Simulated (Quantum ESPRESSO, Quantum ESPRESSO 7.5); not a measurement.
# silicene, 1 layer: a series in the field along the normal

Aim: how the results for silicene, 1 layer change with the field along the normal.

Calculated with Quantum ESPRESSO 7.5; plane-wave DFT, PBE, GBRV ultrasoft pseudopotentials (geometry by pw.x at PBE-D3(BJ), GBRV ultrasoft).

## (1) The starting structure

The cell holds 2 atoms: 2 Si. Its edges and angles: a = 3.870 Å, b = 3.870 Å, c = 17.450 Å, α = 90.0°, β = 90.0°, γ = 120.0°. It derives from Si. Vacuum lies along c.

Structure file:

```cif
data_structure
_symmetry_space_group_name_H-M 'P 1'
_symmetry_Int_Tables_number 1
_cell_length_a 3.8700
_cell_length_b 3.8700
_cell_length_c 17.4500
_cell_angle_alpha 90.000
_cell_angle_beta 90.000
_cell_angle_gamma 120.000
_cell_volume 226.33
loop_
_atom_site_label
_atom_site_type_symbol
_atom_site_fract_x
_atom_site_fract_y
_atom_site_fract_z
_atom_site_occupancy
Si1 Si 0.66667 0.33333 0.48711 1
Si2 Si 0.33333 0.66667 0.51289 1
```

Set-up: Cell and atoms are relaxed without a field with a D3(BJ) correction and then held. Sawtooth field with dipole correction, 17 Å of vacuum in the starting cell, Fermi-Dirac smearing of 0.002 Ry; bands along a path at each field.

Members -0.05, 0.1, -0.1, 0.2, -0.2, 0.3 and -0.3 took the same steps and show in the table alone.

## (2) Variable-cell relaxation of the reference

What the set-up leaves free in this member is relaxed.

ref.relax.in

```
&control
  prefix = 'ref.relax'
  outdir = './out'
  pseudo_dir = './pseudo'
  nstep = 80
  forc_conv_thr = 0.0004
  calculation = 'vc-relax'
  etot_conv_thr = 1e-06
/
&system
  ibrav = 0
  nat = 2
  ntyp = 1
  ecutwfc = 50
  ecutrho = 250
  vdw_corr = 'grimme-d3'
  dftd3_version = 4
  occupations = 'smearing'
  smearing = 'fd'
  degauss = 0.004
/
&electrons
  conv_thr = 1e-09
  mixing_beta = 0.4
  electron_maxstep = 120
  mixing_mode = 'plain'
/
&ions
/
&cell
  cell_dofree = '2Dxy'
  press_conv_thr = 0.3
/
ATOMIC_SPECIES
  Si  28.0850  si_pbe_v1.uspp.F.UPF
CELL_PARAMETERS angstrom
  3.87000000000000 0.00000000000000 0.00000000000000
  -1.93500000000000 3.35151831264578 0.00000000000000
  0.00000000000000 0.00000000000000 17.45000000000000
ATOMIC_POSITIONS crystal
  Si  0.666666666700 0.333333333300 0.487106017192
  Si  0.333333333300 0.666666666700 0.512893982808
K_POINTS automatic
  12 12 1 0 0 0
```

The run is started by

```bash
> OMP_NUM_THREADS=1 mpirun -n 2 pw.x -nk 2 -in ref.relax.in > ref.relax.out
```

Log:

```text
Program PWSCF v.7.5 starts
[citation notice left out]

     Parallel version (MPI & OpenMP), running on       2 processor cores
     Number of MPI processes:                 2
     Threads/MPI process:                     1

     MPI processes distributed on     1 nodes
[...]
Current dimensions of program PWSCF are:
     Max number of different atomic species (ntypx) = 10
     Max number of k-points (npk) =  40000
     Max angular momentum in pseudopotentials (lmaxx) =  4
     Message from routine setup:
     using ibrav=0 with symmetry is DISCOURAGED, use correct ibrav instead

     K-points division:     npool     =       2
     Subspace diagonalization in iterative solution of the eigenvalue problem:
     a serial algorithm will be used

     G-vector sticks info
     --------------------
     sticks:   dense  smooth     PW     G-vecs:    dense   smooth      PW
     Sum         925     745    211               101997    73073   11523

     Using Slab Decomposition

     bravais-lattice index     =            0
     lattice parameter (alat)  =       7.3132  a.u.
     unit-cell volume          =    1527.3712 (a.u.)^3
     number of atoms/cell      =            2
     number of atomic types    =            1
     number of electrons       =         8.00
     number of Kohn-Sham states=            8
     kinetic-energy cutoff     =      50.0000  Ry
     charge density cutoff     =     250.0000  Ry
     scf convergence threshold =      1.0E-09
     mixing beta               =       0.4000
     number of iterations used =            8  plain     mixing
     energy convergence thresh.=      1.0E-06
     force convergence thresh. =      4.0E-04
     press convergence thresh. =      3.0E-01
     Exchange-correlation= SLA  PW   PBE  PBE
                           (   1   4   3   4   0   0   0)
     nstep                     =           80

     celldm(1)=   7.313240  celldm(2)=   0.000000  celldm(3)=   0.000000
     celldm(4)=   0.000000  celldm(5)=   0.000000  celldm(6)=   0.000000

     crystal axes: (cart. coord. in units of alat)
               a(1) = (   1.000000   0.000000   0.000000 )
               a(2) = (  -0.500000   0.866025   0.000000 )
               a(3) = (   0.000000   0.000000   4.509044 )

     reciprocal axes: (cart. coord. in units 2 pi/alat)
               b(1) = (  1.000000  0.577350 -0.000000 )
               b(2) = (  0.000000  1.154701  0.000000 )
               b(3) = (  0.000000 -0.000000  0.221777 )

     PseudoPot. # 1 for Si read from file:
     ./pseudo/si_pbe_v1.uspp.F.UPF
     Pseudo is Ultrasoft + core correction, Zval =  4.0
     Generated by new atomic code, or converted to UPF format
     Using radial grid of  899 points,  6 beta functions with:
                l(1) =   0
                l(2) =   0
                l(3) =   1
                l(4) =   1
                l(5) =   2
                l(6) =   2
     Q(r) pseudized with  8 coefficients,  rinner =    0.900   0.900   0.900
                                                       0.900   0.900

     atomic species   valence    mass     pseudopotential
     Si                4.00    28.08500     Si( 1.00)

     12 Sym. Ops., with inversion, found

   Cartesian axes

     site n.     atom                  positions (alat units)
         1        Si     tau(   1) = (   0.5000000   0.2886751   2.1963824  )
         2        Si     tau(   2) = (  -0.0000000   0.5773503   2.3126615  )

     --------------------------------------------
     DFT-D3 Dispersion Correction (3-body terms):
     --------------------------------------------
       Reference C6 values for interpolation:

         atom   Coordination number   C6
         Si         0.000           635.71
         Si         0.951           540.53
         Si         1.944           466.25
         Si         2.941           443.01
         Si         3.868           299.55

       Values used:

         atom   Coordination number  R0_AB[au]  C6      C8
         Si         2.982            3.583    436.62  31229.72
         Si         2.982            3.583    436.62  31229.72

         Molecular C6 ( Ry / a.u.^6 ) =      1746.47

     number of k points=    19  Fermi-Dirac smearing, width (Ry)=  0.0040
                       cart. coord. in units 2pi/alat
        k(    1) = (   0.0000000   0.0000000   0.0000000), wk =   0.0138889
        k(    2) = (   0.0000000   0.0962250   0.0000000), wk =   0.0833333
        k(    3) = (   0.0000000   0.1924501   0.0000000), wk =   0.0833333
        k(    4) = (   0.0000000   0.2886751   0.0000000), wk =   0.0833333
        k(    5) = (   0.0000000   0.3849002   0.0000000), wk =   0.0833333
        k(    6) = (   0.0000000   0.4811252   0.0000000), wk =   0.0833333
        k(    7) = (   0.0000000  -0.5773503   0.0000000), wk =   0.0416667
        k(    8) = (   0.0833333   0.1443376   0.0000000), wk =   0.0833333
        k(    9) = (   0.0833333   0.2405626   0.0000000), wk =   0.1666667
        k(   10) = (   0.0833333   0.3367877   0.0000000), wk =   0.1666667
[...]
k(   19) = (   0.3333333   0.5773503   0.0000000), wk =   0.0277778

     Dense  grid:   101997 G-vectors     FFT dimensions: (  40,  40, 180)

     Smooth grid:    73073 G-vectors     FFT dimensions: (  36,  36, 150)

     Estimated max dynamical RAM per process >     238.56 MB

     Estimated total dynamical RAM >     452.22 MB

     Initial potential from superposition of free atoms

     starting charge       7.9987, renormalised to       8.0000

     negative rho (up, down):  1.263E-04 0.000E+00
     Starting wfcs are    8 randomized atomic wfcs

     total cpu time spent up to now is        1.1 secs

     per-process dynamical memory:    75.0 Mb

     Self-consistent Calculation

     iteration #  1     ecut=    50.00 Ry     beta= 0.40
     Davidson diagonalization with overlap
     ethr =  1.00E-02,  avg # of iterations =  4.3

     Threshold (ethr) on eigenvalues was too large:
     Diagonalizing with lowered threshold

     Davidson diagonalization with overlap
     ethr =  7.71E-04,  avg # of iterations =  1.4

     negative rho (up, down):  1.254E-04 0.000E+00

     total cpu time spent up to now is        4.3 secs

     total energy              =     -19.12840525 Ry
     estimated scf accuracy    <       0.06566421 Ry

     iteration #  2     ecut=    50.00 Ry     beta= 0.40
[...]
negative rho (up, down):  1.407E-04 0.000E+00

[...]
total energy              =     -19.12531283 Ry
     estimated scf accuracy    <       0.01561886 Ry

[...]
Total force =     0.000224     Total SCF correction =     0.000000

     Computing stress (Cartesian axis) and pressure

     negative rho (up, down):  1.649E-04 0.000E+00
          total   stress  (Ry/bohr**3)                   (kbar)     P=       -1.70
  -0.00001727  -0.00000000   0.00000000           -2.54       -0.00        0.00
   0.00000000  -0.00001727   0.00000000            0.00       -2.54        0.00
   0.00000000   0.00000000  -0.00000006            0.00        0.00       -0.01

     Energy error            =      3.4E-05 Ry
     Gradient error          =      1.6E-04 Ry/Bohr
     Cell gradient error     =      2.5E+00 kbar

     number of scf cycles    =   3
     number of bfgs steps    =   2

     enthalpy           old  =     -19.1272608827 Ry
     enthalpy           new  =     -19.1272950347 Ry

     CASE: enthalpy          _new < enthalpy          _old

     new trust radius        =       0.0070873470 bohr
     new conv_thr            =            1.0E-11 Ry

     new unit-cell volume =   1521.08257 a.u.^3 (   225.40118 Ang^3 )
     density =      0.41381 g/cm^3

CELL_PARAMETERS (angstrom)
   3.862024835  -0.000000000   0.000000000
  -1.931012417   3.344611617   0.000000000
   0.000000000   0.000000000  17.450000000

ATOMIC_POSITIONS (crystal)
Si               0.6666666667        0.3333333333        0.4871051346
Si               0.3333333333        0.6666666667        0.5128948654

[...]
NEW-OLD atomic charge density approx. for the potential
     New effective cutoffs (rho, wfc):  250.85   50.20

     negative rho (up, down):  1.686E-04 0.000E+00

     total cpu time spent up to now is       38.1 secs

     per-process dynamical memory:    86.7 Mb

[...]
!    total energy              =     -19.12733787 Ry
[...]
Total force =     0.000543     Total SCF correction =     0.000001
[...]
number of bfgs steps    =   3
[...]
new trust radius        =       0.0106310205 bohr
[...]
!    total energy              =     -19.12738373 Ry
[...]
Total force =     0.000987     Total SCF correction =     0.000001
[...]
number of bfgs steps    =   4
[...]
new trust radius        =       0.0159465308 bohr
[...]
!    total energy              =     -19.12741272 Ry
[...]
Total force =     0.001571     Total SCF correction =     0.000001
[...]
number of bfgs steps    =   5
[...]
new trust radius        =       0.0016972729 bohr
[...]
!    total energy              =     -19.12741540 Ry
[...]
Total force =     0.001519     Total SCF correction =     0.000000
[...]
number of bfgs steps    =   6
[...]
WARNING: bfgs curvature condition failed, Theta= 0.979
     new trust radius        =       0.0018670002 bohr
[...]
!    total energy              =     -19.12741880 Ry
[...]
Total force =     0.001389     Total SCF correction =     0.000001
[...]
number of bfgs steps    =   7
[...]
new trust radius        =       0.0028005003 bohr
[...]
!    total energy              =     -19.12742334 Ry
[...]
Total force =     0.001155     Total SCF correction =     0.000000
[...]
number of bfgs steps    =   8
[...]
new trust radius        =       0.0042007505 bohr
[...]
!    total energy              =     -19.12742856 Ry
[...]
Total force =     0.000766     Total SCF correction =     0.000000
[...]
number of bfgs steps    =   9
[...]
new trust radius        =       0.0063011257 bohr
[...]
!    total energy              =     -19.12743226 Ry
[...]
Total force =     0.000129     Total SCF correction =     0.000000
[...]
number of bfgs steps    =  10
[...]
new trust radius        =       0.0010433037 bohr
[...]
!    total energy              =     -19.12743238 Ry
[...]
Total force =     0.000004     Total SCF correction =     0.000000
[...]
Self-consistent Calculation

     iteration #  1     ecut=    50.00 Ry     beta= 0.40
     Davidson diagonalization with overlap
     c_bands:  1 eigenvalues not converged
     c_bands:  1 eigenvalues not converged
     ethr =  1.00E-06,  avg # of iterations = 17.5

     negative rho (up, down):  1.255E-04 0.000E+00

     total cpu time spent up to now is      150.9 secs

     total energy              =     -19.12814627 Ry
     estimated scf accuracy    <       0.07125706 Ry

[...]
iteration # 10     ecut=    50.00 Ry     beta= 0.40
[...]
negative rho (up, down):  1.592E-04 0.000E+00

[...]
End of self-consistent calculation

          k = 0.0000 0.0000 0.0000 (  9009 PWs)   bands (ev):

   -13.7351  -5.8212  -3.8147  -3.8147  -0.5610  -0.0900   0.4246   0.4246

          k = 0.0000 0.0968 0.0000 (  8990 PWs)   bands (ev):

   -13.6531  -5.7634  -4.4206  -3.9617  -0.1905  -0.0336   0.5286   0.7288

          k = 0.0000 0.1937 0.0000 (  8960 PWs)   bands (ev):

   -13.4088  -5.8993  -5.2718  -4.2983  -0.4230   0.0958   1.5308   1.6283

          k = 0.0000 0.2905 0.0000 (  8984 PWs)   bands (ev):

   -13.0088  -7.0538  -5.0346  -4.6635  -0.8719   0.0330   1.7614   2.6348

          k = 0.0000 0.3873 0.0000 (  9020 PWs)   bands (ev):

   -12.4707  -8.2592  -4.9631  -4.5419  -1.2682  -0.5844   1.9019   3.1972

          k = 0.0000 0.4842 0.0000 (  9024 PWs)   bands (ev):

   -11.8559  -9.2921  -5.1547  -3.9766  -1.6489  -1.2702   2.4672   4.0362

[...]
the Fermi energy is    -2.6147 ev

!    total energy              =     -19.12742985 Ry
     estimated scf accuracy    <          3.1E-12 Ry
     smearing contrib. (-TS)   =      -0.00015489 Ry
     internal energy E=F+TS    =     -19.12727496 Ry

     The total energy is F=E-TS. E is the sum of the following terms:
     one-electron contribution =     -67.94923951 Ry
     hartree contribution      =      34.98967228 Ry
     xc contribution           =      -8.47049515 Ry
     ewald contribution        =      22.33099964 Ry
     DFT-D3 Dispersion         =      -0.02821223 Ry

     convergence has been achieved in  10 iterations

     negative rho (up, down):  1.592E-04 0.000E+00

     Forces acting on atoms (cartesian axes, Ry/au):

     atom    1 type  1   force =     0.00000000    0.00000000   -0.00000230
     atom    2 type  1   force =    -0.00000000   -0.00000000    0.00000230

     Total force =     0.000003     Total SCF correction =     0.000001
     SCF correction compared to forces is large: reduce conv_thr to get better values

     Computing stress (Cartesian axis) and pressure

     negative rho (up, down):  1.592E-04 0.000E+00
          total   stress  (Ry/bohr**3)                   (kbar)     P=        0.01
   0.00000015  -0.00000000   0.00000000            0.02       -0.00        0.00
  -0.00000000   0.00000015   0.00000000           -0.00        0.02        0.00
   0.00000000   0.00000000  -0.00000015            0.00        0.00       -0.02

[...]
=------------------------------------------------------------------------------=
   JOB DONE.
=------------------------------------------------------------------------------=
```

It took 2.8 min on 2 MPI ranks of Arm Neoverse V1, shared host; peak memory 0.52 GiB; 5.6 min of CPU time.

Relaxation path:

```tsv
step	energy less that of the first step (eV)	largest force (eV/Å)	volume (Å³)
1	0.0000	0.0041	226.33
2	-0.0005	0.0001	226.08
3	-0.0009	0.0041	225.81
4	-0.0015	0.0099	225.40
5	-0.0021	0.0179	224.79
6	-0.0025	0.0286	223.87
7	-0.0026	0.0276	223.77
8	-0.0026	0.0253	223.70
9	-0.0027	0.0210	223.63
10	-0.0028	0.0139	223.57
11	-0.0028	0.0024	223.50
12	-0.0028	0.0001	223.51
13	-0.0028	0.0001	223.51
```

```tsv
cell as run	before	after	change
a (Å)	3.870	3.846	-0.6 %
b (Å)	3.870	3.846	-0.6 %
```

The atoms that moved most (Å, along periodic axes as changes of fractional coordinates times the final cell, across vacuum about the mean position):

```tsv
atom	dx	dy	dz	length
Si1	0.000	0.000	-0.011	0.011
Si2	0.000	0.000	0.011	0.011
```

The relaxed structure:

```
CELL_PARAMETERS angstrom
3.84577 0.00000 0.00000
-1.92288 3.33053 0.00000
0.00000 0.00000 17.45000
ATOMIC_POSITIONS crystal
Si 0.66667 0.33333 0.48648
Si 0.33333 0.66667 0.51352
```

 The last row is no step: it is a fresh SCF in the final cell with a new plane-wave basis, +0 meV from the row before.

This step gave:

```
free energy             : -260.2419 eV
energy at zero smearing : -260.2409 eV
Fermi energy            : -2.615 eV
```

(Continued in part 2 of 4.)

[Logs are printed without paths, hosts, clocks, repeated set-up lines and the standing remarks that a program may print on its own settings, such as how far it seeks lower states.]

[Hosts, paths, dates, database ids (printed as entryN), source tags and the programs' standing remarks are cut or masked in the printed files.]

[Maps of the electrostatic potential energy from the unnamed code leave out the sawtooth potential of an applied field or a dipole correction, so their vacuum need not be flat; planar profiles and work functions include it.]
